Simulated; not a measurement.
## Run, Gd$_{2}$InN

input.yaml

```yaml
crystal:
  lattice:
    - [4.965563, -0.06585, -0.008117]
    - [-0.06585, 4.78235, -0.117146]
    - [-0.008117, -0.117146, 5.039159]
  atoms:
    - { symbol: Gd, position: [0.498223, 0.464788, 0.976355] }
    - { symbol: Gd, position: [0.997945, 0.501736, 0.445965] }
    - { symbol: "N", position: [0.495565, 0.499163, 0.53348] }
    - { symbol: In, position: [0.9895, 0.004552, 0.027828] }
kpoints:
  mp_grid: { grid: [4, 4, 4], shift: [0.5, 0.5, 0.5] }
magnetization:
  spin_polarized: false
scf:
  occupations: { method: fermi_dirac }
  lower_state_search: "off"
  max_iter: 200
hamiltonian:
  pseudopotentials: { kind: paw }
  xc: r2scan
basis:
  ecutwfc: 500
  fft_grid_basis: typed
output:
  forces: true
  stress: true
  eigenvalues: true
  bader: true
  populations: true
  elf: true
  write_potential: true
  volumetric_format: npy
  dos:
    e_range: [-12, 8]
    de: 0.05
    projected: { site_lists: { Gd: [Gd], In: [In], "N": ["N"] } }
checkpoint:
  read: saved_state
```

The saved state is an earlier solution for the same cell, perhaps on another mesh. 

Excerpt of what it printed:

```
Gd: projections on atomic orbitals take those of the free atom [Kr 4d10] 4f7 5s2 5p6 5d1 6s2, of charge +0.00 (hamiltonian.pseudopotentials.projection_atoms); the dataset's partial waves leave at most 2.5e-4 of an orbital's norm unspanned inside its sphere
band count auto-derived: 39, from the close of a first SCF at 33 (N_el = 54.0; filled up to band 27; 33 by the electrons, moments and atoms)
Pseudopotentials: kind: paw
Pseudopotential: Gd, paw, valence charge 18, recommended cutoff 500 eV (meta_gga), Gd.paw
Pseudopotential: N, paw, valence charge 5, recommended cutoff 500 eV (meta_gga), N.paw
Pseudopotential: In, paw, valence charge 13, recommended cutoff 500 eV (meta_gga), In.paw
Functional definition: r2SCAN
  exchange = r2scan_x(k0 = k0, k1 = k1, a1 = a1)
  correlation = r2scan_c
Crystal: 4 atoms, lattice volume = 119.575 Å³
Basis set: ecut = 500 eV, 3029 PW (Γ), exchange–correlation on 160×144×160 points (64 copies of the dense FFT grid, shifted against one another)
Bands: 33, of which v1, the nominal top of the filled ones, is band 27 counted from 1 (26 counted from 0)
Symmetry: 1 space group operations
Space group: P1 (ITA 1), of the structure as read, at distance tolerance 4.9e-5 Å
k-points: 32 of 64 (time reversal used)
Initial density: read from a saved state, or passed on in memory by an earlier SCF of this step, an earlier step, the calling program or the single point that the run made first
Functional: x = r2scan, c = r2scan; τ floored in thin density (d = 2e-4 eV/Å³)
SCF iter   1: F=-24674.4594 eV  Δρ=2.19e-2  dr2=8.02e-2  dr2_τ=1.89e-1
SCF iter   2: F=-24674.4723 eV  Δρ=7.81e-3  dr2=7.34e-2  dr2_τ=3.80e-4
SCF iter   3: F=-24674.5205 eV  Δρ=4.59e-3  dr2=2.36e-2  dr2_τ=2.66e-4
SCF iter   4: F=-24674.5460 eV  Δρ=1.57e-3  dr2=3.90e-3  dr2_τ=5.33e-5
SCF iter   5: F=-24674.5416 eV  Δρ=2.36e-3  dr2=7.34e-3  dr2_τ=2.22e-5
SCF iter   6: F=-24674.5481 eV  Δρ=1.08e-3  dr2=1.51e-3  dr2_τ=8.16e-6
SCF iter   7: F=-24674.5497 eV  Δρ=2.46e-4  dr2=8.41e-5  dr2_τ=7.79e-7
SCF iter   8: F=-24674.5498 eV  Δρ=9.14e-5  dr2=1.03e-5  dr2_τ=1.10e-7
SCF iter   9: F=-24674.5498 eV  Δρ=8.12e-5  dr2=9.50e-6  dr2_τ=3.27e-8
SCF iter  10: F=-24674.5498 eV  Δρ=3.07e-5  dr2=1.29e-6  dr2_τ=3.35e-8
SCF iter  11: F=-24674.5498 eV  Δρ=1.50e-5  dr2=1.73e-7  dr2_τ=1.68e-8
SCF iter  12: F=-24674.5498 eV  Δρ=2.08e-5  dr2=4.50e-7  dr2_τ=2.88e-9  recentre
SCF iter  13: F=-24674.5498 eV  Δρ=1.43e-5  dr2=8.83e-8  dr2_τ=4.45e-9
SCF iter  14: F=-24674.5498 eV  Δρ=7.91e-6  dr2=3.80e-8  dr2_τ=1.42e-9
SCF iter   1: F=-24674.5498 eV  Δρ=8.63e-6  dr2=4.35e-8  dr2_τ=1.57e-9
SCF iter   2: F=-24674.5498 eV  Δρ=2.45e-5  dr2=5.98e-7  dr2_τ=1.92e-9
SCF iter   3: F=-24674.5498 eV  Δρ=1.55e-5  dr2=1.67e-7  dr2_τ=1.76e-9
SCF iter   4: F=-24674.5498 eV  Δρ=5.52e-5  dr2=2.70e-6  dr2_τ=1.35e-8  recentre
SCF iter   5: F=-24674.5498 eV  Δρ=3.03e-5  dr2=1.08e-6  dr2_τ=3.02e-9
SCF iter   6: F=-24674.5498 eV  Δρ=1.65e-5  dr2=3.47e-7  dr2_τ=1.74e-9
SCF iter   7: F=-24674.5498 eV  Δρ=7.42e-6  dr2=4.70e-8  dr2_τ=1.63e-9
Free energy (F): -24674.5498 eV
Harris-Foulkes:  -24674.5498 eV  (|F-HF|=4.55e-8)
Internal energy: -24674.2540 eV  (E = F + TS)
E sigma→0 (E₀):  -24674.4019 eV
Entropy (-TS):   -0.2958 eV (-73.956 meV/atom)
Fermi energy:    8.2264 eV
--- Forces (eV/Å), atoms counted from 1 ---
  atom   1  Gd    -0.0267     0.3567    -0.5610
  atom   2  Gd    -0.0269     0.3914     1.3474
  atom   3  N      0.0039    -0.1565    -0.1670
  atom   4  In     0.0497    -0.5916    -0.6194
--- Stress (GPa, compression-positive) ---
       -8.4262       0.1888       0.1345
        0.1871      -0.0655       0.8226
        0.1348       0.8267      -6.4956
  P = ⅓ Tr σ = -4.9957 GPa (-49.957 kbar)
--- Bader charges: 4 sites ---
  site symbol  charge [e]  shift [e]
     0     Gd      1.3918     0.0002
     1     Gd      1.3932     0.0002
     2      N     -1.6374     0.0004
     3     In     -1.1475     0.0000
```

Origin: a cell with a point defect, so it need not be a known compound. Caveats: no spin polarisation, so a magnetic state may lie lower; open f shell without moments; the k mesh is coarse if the cell is a metal.

The run behind this (4 atoms in its input) took 3.2 min on one thread (processor not recorded). The program was a development build.
